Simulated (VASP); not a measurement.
Crystal: Mg2CdO3.

```
Mg Cd O
1.0
     2.27867   -4.89901    0.00000
     2.27867    4.89901    0.00000
     0.00000    0.00000    3.57628
Mg Cd O
2 1 3
Direct
  0.34050 0.65950 0.50000
  0.65950 0.34050 0.50000
  0.00000 0.00000 0.00000
  0.50000 0.50000 0.00000
  0.14310 0.85690 0.50000
  0.85690 0.14310 0.50000
```

The cell was built by a generator and needn't be a form met in nature.

```yaml
Program: VASP 6.6.1
Task: relaxation of cell and atoms
Functional: PBE
Potentials_or_basis: VASP PAW PBE potentials, release 64 (Mg, Cd, O)
Cutoff: 520 eV
k_mesh: 4 × 4 × 4
Occupations: gaussian, width 0.15 eV
Spin: no spin polarisation
```

At the start: pressure -2.9 GPa; volume 13.31 Å³/atom.

Task: How do energy, volume and symmetry change on relaxing?

Result: Over 7 steps the energy falls by 87.2 meV/atom and the volume is 12.56 Å³/atom (-5.6 %); space group Cmmm (No. 65, to 0.05 Å).

The path:
```tsv
step	energy change (eV)	largest force (eV/Å)	pressure (GPa)	volume (Å³)
1	0.0000	1.5696	-2.93	79.85
2	-0.3999	0.6770	-1.05	77.05
3	-0.4766	0.1046	1.21	75.17
4	-0.4769	0.1299	1.24	75.27
5	-0.5082	0.1863	-1.17	76.19
6	-0.5100	0.2138	-1.28	76.40
7	-0.5231	0.0123	0.20	75.37
```

Final structure:
```yaml
crystal:
  lattice:
    - [2.21341, -5.01517, 0.00000]
    - [2.21341, 5.01517, 0.00000]
    - [0.00000, 0.00000, 3.39502]
  atoms:
    - { symbol: Mg, position: [0.35257, 0.64743, 0.50000] }
    - { symbol: Mg, position: [0.64743, 0.35257, 0.50000] }
    - { symbol: Cd, position: [0.00000, 0.00000, 0.00000] }
    - { symbol: O, position: [0.50000, 0.50000, 0.00000] }
    - { symbol: O, position: [0.15758, 0.84242, 0.50000] }
    - { symbol: O, position: [0.84242, 0.15758, 0.50000] }
```

Caveat: the k mesh is coarse (spacing up to 0.44 Å⁻¹), so the values aren't converged.

The PBE cell relaxation behind this (6 atoms in its input) took 83 s (wall time) on one MPI rank of Intel Xeon Platinum 8259CL (Skylake/Cascade Lake). Launch command: `mpirun -np 1 vasp_std > vasp.out`. The host was shared with other jobs.
